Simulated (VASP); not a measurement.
# C9N in VASP: notebook, part 2 of 2

VASP 6.6.1.

**3. Single point, PBE**

The input, INCAR:

```
PREC = Accurate ; ENCUT = 520
EDIFF = 1E-6 ; ISMEAR = 0
SIGMA = 0.02 ; LREAL = Auto
LASPH = T ; NELM = 60
ALGO = Normal ; ISIF = 2
LWAVE = F ; LCHARG = F
GGA = PE ; NBANDS = 57
```

The input, KPOINTS:

```
Automatic mesh
0
Gamma
  2 2 1
```

The input, POSCAR:

```
C9N
1.0
    7.3980000000      0.0000000000      0.0000000000
   -3.6990000000      6.4068560000      0.0000000000
    0.0000000000      0.0000000000     13.0000000000
C N
18 2
Direct
   -0.0002029107     -0.0055574840      0.0632836154
    0.2208208939      0.1063982084      0.0632793846
   -0.0002246810      0.3277693458      0.0632373077
    0.2208235767      0.4397601569      0.0632608462
   -0.0002193175      0.6611117840      0.0632767692
    0.2208204157      0.7730933862      0.0632913077
    0.3331011684     -0.0055573280      0.0632836923
    0.5541658819      0.1064228695      0.0632545385
    0.3331220904      0.3277802716      0.0632704615
    0.5541512391      0.4397350276      0.0632548462
    0.3331308495      0.6611108475      0.0632746923
    0.5541479404      0.7730752806      0.0632781538
    0.6664690164     -0.0055596692      0.0632556154
    0.8874782356      0.1064174066      0.0632515385
    0.6664328381      0.3277478064      0.0632252308
    0.8874888980      0.4397350276      0.0632370000
    0.6664470489      0.6610871229      0.0632961538
    0.8874989185      0.7730743441      0.0632970000
    0.7781761452      0.4237237422      0.3534423846
    0.7241673933      0.5374756355      0.3615960769
```

Potentials or basis: VASP PAW PBE potentials, release 64 (C, N).

Command:

```bash
cat potpaw_PBE.64/C/POTCAR potpaw_PBE.64/N/POTCAR > POTCAR
mpirun -np 1 vasp_std > vasp.out
```

OUTCAR:

```text
PREC = Accurate
   ENCUT = 520
   EDIFF = 1E-6
   ISMEAR = 0
   LREAL = Auto
   LASPH = T
   NELM = 60
   ISIF = 2
   GGA = PE

 ion  position               nearest neighbor table
   1  1.000  0.994  0.063-   2 1.42  18 1.42  14 1.44
   2  0.221  0.106  0.063-   1 1.42   9 1.42   7 1.44
   3  1.000  0.328  0.063-   4 1.42  14 1.42  16 1.44
   4  0.221  0.440  0.063-   3 1.42  11 1.42   9 1.44
   5  1.000  0.661  0.063-   6 1.42  16 1.42  18 1.44
   6  0.221  0.773  0.063-   5 1.42   7 1.42  11 1.44
[... 454 lines left out ...]
  Total        4.5064060      0.2610268     -0.1532147     -5.2498034      0.1242479     -0.1396861
  in kB       11.7175890      0.6787237     -0.3983900    -13.6505761      0.3230703     -0.3632128
  external PRESSURE =       3.9993076 kB  Pullay stress =       0.0000000 kB

 VOLUME and BASIS-vectors are now :
 -----------------------------------------------------------------------------
  energy-cutoff  :      520.00
  volume of cell :      616.17
      direct lattice vectors                 reciprocal lattice vectors
     7.398000000  0.000000000  0.000000000     0.135171668  0.078041398  0.000000000
    -3.699000000  6.406856000  0.000000000     0.000000000  0.156082796  0.000000000
     0.000000000  0.000000000 13.000000000     0.000000000  0.000000000  0.076923077

 POSITION                                       TOTAL-FORCE (eV/Angst)
 -----------------------------------------------------------------------------------
      3.71806      6.37125      0.82269        -0.011711      0.006078      0.003038
      1.24007      0.68168      0.82263         0.005175      0.014409      0.000005
      6.18392      2.09997      0.82209        -0.000218      0.012739      0.003698
      0.00698      2.81748      0.82239         0.009057     -0.010879     -0.003197
      4.95093      4.23565      0.82260        -0.006021     -0.001418      0.004459
     -1.22604      4.95310      0.82279         0.015331     -0.006935      0.001910
[... 12 lines left out ...]
      4.18959      2.71474      4.59475         1.271629     -1.128021     -0.166199
      3.36927      3.44353      4.70075        -1.271712      1.129444      0.163369
 -----------------------------------------------------------------------------------
    total drift:                               -0.004060      0.001196      0.046992

  FREE ENERGIE OF THE ION-ELECTRON SYSTEM (eV)
  ---------------------------------------------------
  free  energy   TOTEN  =      -182.2537174229 eV

  energy  without entropy=     -182.2537174225  energy(sigma->0) =     -182.25371742
```

OSZICAR:

```text
N       E                     dE             d eps       ncg     rms          rms(c)
DAV:   1     0.667234579572E+03    0.66723E+03   -0.33064E+04   480   0.114E+03
DAV:   2    -0.903376200216E+02   -0.75757E+03   -0.73439E+03   678   0.274E+02
DAV:   3    -0.191686828446E+03   -0.10135E+03   -0.10086E+03   520   0.105E+02
[... 14 lines left out ...]
DAV:  18    -0.182253660629E+03   -0.50094E-04   -0.26125E-06   480   0.481E-03    0.167E-03
DAV:  19    -0.182253700814E+03   -0.40185E-04   -0.25045E-06   464   0.349E-03    0.708E-04
DAV:  20    -0.182253713896E+03   -0.13082E-04   -0.10293E-06   392   0.211E-03    0.335E-04
DAV:  21    -0.182253716433E+03   -0.25367E-05   -0.20163E-07   343   0.102E-03    0.170E-04
DAV:  22    -0.182253717423E+03   -0.98979E-06   -0.10463E-07   336   0.640E-04
   1 F= -.18225372E+03 E0= -.18225372E+03  d E =-.406603E-09
```

Run time: 8.5 min. Hardware: 1 thread of Intel Xeon Platinum 8488C (Sapphire Rapids), shared host; peak memory 0.61 GiB.

What came out:

| Quantity | Value |
| --- | --- |
| Free energy | -182.2537 eV |
| Largest force | 1.709 eV/Å |
| Band gap on the k mesh | 0.16 eV, direct |

Forces on the atoms (eV/Å):
```
C   -0.012  0.006  0.003
C    0.005  0.014  0.000
C    0.000  0.013  0.004
C    0.009 -0.011 -0.003
C   -0.006 -0.001  0.004
C    0.015 -0.007  0.002
C    0.000  0.002  0.002
C    0.010 -0.018  0.005
C   -0.014  0.001 -0.005
C    0.003 -0.014 -0.001
C   -0.018  0.000  0.002
C    0.010 -0.006  0.001
C   -0.018  0.002 -0.009
C    0.020 -0.002  0.001
C   -0.003  0.016  0.001
C    0.005 -0.003  0.001
C   -0.011  0.007  0.001
C    0.005 -0.001 -0.006
N    1.272 -1.128 -0.166
N   -1.272  1.129  0.163
```

Caveat: the k mesh is coarse (spacing up to 0.49 Å⁻¹), so the values aren't converged; the standard files for N, O and F lose accuracy on very short bonds.
